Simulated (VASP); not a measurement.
# BaF2 in VASP: one cell, several levels of theory, part 2 of 2

VASP 6.6.1, plane waves, PAW. Earlier steps stand in the parts before.

### 3 r2SCAN at this geometry

The input, INCAR:

```
ENCUT = 520.000000
SIGMA = 0.010000
EDIFF = 1.00e-07
ALGO = Normal
METAGGA = R2SCAN
PREC = Accurate
IBRION = -1
ISIF = 2
ISMEAR = 0
NBANDS = 19
NELM = 120
NSW = 0
LASPH = .TRUE.
LCHARG = .FALSE.
LWAVE = .FALSE.
LREAL = .FALSE.
```

The input, KPOINTS:

```
KPOINTS created by Atomic Simulation Environment
0
Gamma
8 8 8
0 0 0
```

The input, KPOINTS_OPT:

```
special points
7
Reciprocal
0.0000000000 0.0000000000 0.0000000000 1
0.5000000000 0.0000000000 0.5000000000 1
0.6250000000 0.2500000000 0.6250000000 1
0.3750000000 0.3750000000 0.7500000000 1
0.5000000000 0.5000000000 0.5000000000 1
0.5000000000 0.2500000000 0.7500000000 1
0.0000000000 0.2291670000 -0.2291670000 1
```

The input, POSCAR:

```
Ba F
 1.0000000000000000
     0.0000000000000000    3.0971637719783525    3.0971637719783525
     3.0971637719783525    0.0000000000000000    3.0971637719783525
     3.0971637719783525    3.0971637719783525    0.0000000000000000
 Ba  F
   1   2
Cartesian
  0.0000000000000000 -0.0000000000000000 -0.0000000000000000
  1.5485818859891760  1.5485818859891760  1.5485818859891760
  4.6457456579675283  4.6457456579675283  4.6457456579675283
```

Launch:

```bash
mpirun -np 1 vasp_std
```

Printed to the terminal (iteration lines stand in OSZICAR):

```text
POSCAR found type information on POSCAR BaF
 POSCAR found :  2 types and       3 ions
 -----------------------------------------------------------------------------
|                                                                             |
|                                                                             |
|     You enforced a specific xc type in the INCAR file but a different       |
|     I HOPE YOU KNOW WHAT YOU ARE DOING!                                     |
|                                                                             |
 -----------------------------------------------------------------------------

 LDA part: xc-table for (None), standard interpolation
 POSCAR, INCAR and KPOINTS ok, starting setup
 FFT: planning ... GRIDC
 FFT: planning ... GRID_SOFT
 FFT: planning ... GRID
 WAVECAR not read
 entering main loop
 Start KPOINTS_OPT (optional k-point list driver)
k-point batch [1-7\7]
```

OSZICAR:

```text
N       E                     dE             d eps       ncg     rms          rms(c)
DAV:   1     0.117378351684E+03    0.11738E+03   -0.13537E+04  1102   0.122E+03
DAV:   2    -0.463741307370E+02   -0.16375E+03   -0.15886E+03  1356   0.270E+02
DAV:   3    -0.541104840926E+02   -0.77364E+01   -0.77059E+01  1486   0.595E+01
DAV:   4    -0.542012807323E+02   -0.90797E-01   -0.90643E-01  1320   0.630E+00
DAV:   5    -0.542035378404E+02   -0.22571E-02   -0.22569E-02  1372   0.738E-01    0.788E+00
DAV:   6    -0.449943167071E+02    0.92092E+01   -0.34767E+00  1247   0.167E+01    0.332E+00
DAV:   7    -0.450450812005E+02   -0.50764E-01   -0.12529E+00  1230   0.809E+00    0.250E+00
DAV:   8    -0.452843922834E+02   -0.23931E+00   -0.16575E+00  1117   0.977E+00    0.339E+00
DAV:   9    -0.450665017626E+02    0.21789E+00   -0.66194E-01  1147   0.580E+00    0.608E-01
DAV:  10    -0.450595835973E+02    0.69182E-02   -0.70449E-02  1219   0.199E+00    0.256E-01
DAV:  11    -0.450595933367E+02   -0.97394E-05   -0.30423E-03  1126   0.419E-01    0.116E-01
DAV:  12    -0.450596774069E+02   -0.84070E-04   -0.19256E-04  1176   0.121E-01    0.582E-02
DAV:  13    -0.450596449974E+02    0.32409E-04   -0.23146E-04  1250   0.107E-01    0.168E-02
DAV:  14    -0.450596440660E+02    0.93142E-06   -0.55305E-06  1197   0.185E-02    0.669E-03
DAV:  15    -0.450596435073E+02    0.55871E-06   -0.21878E-06  1220   0.108E-02    0.124E-03
DAV:  16    -0.450596434673E+02    0.39993E-07   -0.91000E-08   901   0.248E-03
   1 F= -.45059643E+02 E0= -.45059643E+02  d E =-.648014E-98
       N       E                     dE             ncg
DAV:   1     0.321707325799E+03   -0.51275E+04      266
DAV:   2    -0.789901303049E+03   -0.11116E+04      336
DAV:   3    -0.839763224228E+03   -0.49862E+02      342
DAV:   4    -0.840436788825E+03   -0.67356E+00      346
DAV:   5    -0.840451187269E+03   -0.14398E-01      336
DAV:   6    -0.840451592319E+03   -0.40505E-03      338
DAV:   7    -0.840451614470E+03   -0.22151E-04      347
DAV:   8    -0.840451614558E+03   -0.87646E-07      252
```

Parts of OUTCAR:

```text
k-points           NKPTS =     29   k-points in BZ     NKDIM =     29   number of bands    NBANDS=     19

   NELECT =      24.0000    total number of electrons

   dimension x,y,z NGX =    36 NGY =   36 NGZ =   36
   dimension x,y,z NGXF=    72 NGYF=   72 NGZF=   72

  energy-cutoff  :      520.00
  volume of cell :       59.42
      direct lattice vectors                 reciprocal lattice vectors
     0.000000000  3.097163772  3.097163772    -0.161438024  0.161438024  0.161438024
     3.097163772  0.000000000  3.097163772     0.161438024 -0.161438024  0.161438024
     3.097163772  3.097163772  0.000000000     0.161438024  0.161438024 -0.161438024

 k-points in reciprocal lattice and weights: KPOINTS created by Atomic Simulation Env
   0.00000000  0.00000000  0.00000000       0.002
   0.12500000  0.00000000  0.00000000       0.016
   0.25000000  0.00000000  0.00000000       0.016
   0.37500000  0.00000000  0.00000000       0.016
   0.50000000  0.00000000  0.00000000       0.008
   0.12500000  0.12500000  0.00000000       0.012
   0.25000000  0.12500000  0.00000000       0.047
   0.37500000  0.12500000  0.00000000       0.047
[... 21 more k-points ...]

 E-fermi :  -2.4290

 k-point     1 :       0.0000    0.0000    0.0000
  band No.  band energies     occupation
      1     -26.2155      2.00000
      2     -22.6707      2.00000
      3     -22.5312      2.00000
      4     -10.5565      2.00000
      5     -10.5565      2.00000
      6     -10.5565      2.00000
      7      -4.0647      2.00000
      8      -4.0647      2.00000
      9      -4.0647      2.00000
     10      -2.6612      2.00000
     11      -2.6612      2.00000
     12      -2.6612      2.00000
     13       4.7621      0.00000
     14       7.3297      0.00000
     15       7.3297      0.00000
     16       9.7083      0.00000
     17       9.7083      0.00000
     18       9.7083      0.00000
     19      13.6174      0.00000

 k-point     2 :       0.1250    0.0000    0.0000
  band No.  band energies     occupation
      1     -26.1796      2.00000
      2     -22.6840      2.00000
      3     -22.5744      2.00000
      4     -10.5862      2.00000
      5     -10.5815      2.00000
      6     -10.5815      2.00000
      7      -3.9986      2.00000
      8      -3.9986      2.00000
      9      -3.9008      2.00000
     10      -2.7668      2.00000
     11      -2.6818      2.00000
     12      -2.6818      2.00000
     13       5.1073      0.00000
     14       7.3122      0.00000
     15       7.3122      0.00000
     16       9.5148      0.00000
     17       9.7228      0.00000
     18       9.7228      0.00000
     19      12.9153      0.00000

 k-point     3 :       0.2500    0.0000    0.0000
  band No.  band energies     occupation
      1     -26.0888      2.00000
      2     -22.7405      2.00000
      3     -22.6616      2.00000
      4     -10.6510      2.00000
      5     -10.6403      2.00000
      6     -10.6403      2.00000
      7      -3.8469      2.00000
      8      -3.8469      2.00000
      9      -3.5046      2.00000
     10      -2.9845      2.00000
     11      -2.7216      2.00000
     12      -2.7216      2.00000
     13       5.9025      0.00000
     14       7.2855      0.00000
     15       7.2855      0.00000
     16       9.0487      0.00000
     17       9.7744      0.00000
     18       9.7745      0.00000
     19      11.9380      0.00000

 k-point     4 :       0.3750    0.0000    0.0000
  band No.  band energies     occupation
      1     -25.9911      2.00000
      2     -22.8479      2.00000
      3     -22.7057      2.00000
      4     -10.7072      2.00000
      5     -10.6969      2.00000
      6     -10.6969      2.00000
      7      -3.7118      2.00000
      8      -3.7118      2.00000
      9      -3.1812      2.00000
     10      -3.0845      2.00000
     11      -2.7417      2.00000
     12      -2.7417      2.00000
     13       6.6986      0.00000
     14       7.2775      0.00000
     15       7.2775      0.00000
     16       8.3222      0.00000
     17       9.8565      0.00000
     18       9.8565      0.00000
     19      11.9111      0.00000

[... the tables of k-points 5 to 29 left out ...]

  Total        0.3780339      0.3780339      0.3780339     -0.0000000     -0.0000000     -0.0000000
  in kB       10.1933942     10.1933942     10.1933942     -0.0000000     -0.0000000     -0.0000000
  external PRESSURE =      10.1933942 kB  Pullay stress =       0.0000000 kB

 POSITION                                       TOTAL-FORCE (eV/Angst)
 -----------------------------------------------------------------------------------
      0.00000      0.00000      0.00000         0.000000      0.000000      0.000000
      1.54858      1.54858      1.54858        -0.000000     -0.000000     -0.000000
      4.64575      4.64575      4.64575         0.000000      0.000000      0.000000
 -----------------------------------------------------------------------------------
    total drift:                                0.000000      0.000000      0.000000

  FREE ENERGIE OF THE ION-ELECTRON SYSTEM (eV)
  ---------------------------------------------------
  free  energy   TOTEN  =       -45.0596434673 eV

  energy  without entropy=      -45.0596434673  energy(sigma->0) =      -45.05964347
```

Hardware: 1 MPI rank of Intel Xeon Platinum 8488C, shared host.

The levels at the points of KPOINTS_OPT are read from vasprun.xml.

Band energies at the special points (eV, zero at the top of v, the last band that the electrons fill by count):

```
point    v−1      v     c    c+1
    Γ  -0.09  -0.09  7.33   9.90
    X  -0.32  -0.14  7.69   9.85
    U  -0.20  -0.18  7.98  10.21
    K  -0.20  -0.18  7.98  10.21
    L  -0.17  -0.17  9.85   9.85
    W  -0.32  -0.20  8.00  10.48
```

The r2SCAN gap is 7.33 eV and indirect ((0.00, 0.23, -0.23) to Γ), with 7.42 eV as the least direct one. The pressure is 1.02 GPa; the forces vanish within 0.01 eV/Å.

### 4 What came out

This closing draws on all 2 parts.

| level | gap (eV) | pressure (GPa) | unnamed code: gap (eV) | unnamed code: pressure (GPa) |
| --- | --- | --- | --- | --- |
| PBE | 6.77 | 2.54 | 6.84 | 1.44 |
| r2SCAN | 7.33 | 1.02 | 7.41 | 0.01 |

What this shows: The gap spans 6.77 eV (PBE) to 7.33 eV (r2SCAN). Spin-orbit coupling is left out, though the cell holds Ba (Z = 56). At this one volume the pressure spans 1.0 GPa (r2SCAN) to 2.5 GPa (PBE): PBE wants the largest cell and r2SCAN the smallest. The two programs agree on the gap within 0.09 eV, far less than the spread between functionals. Datasets and cutoffs are each program's own.

Wall-clock times with 3 atoms in the input: PBE single point, 38 s; r2SCAN single point, 1.8 min. They ran on one MPI rank of Intel Xeon Platinum 8488C. Each time covers all that its run computed. The machines were shared with other jobs.
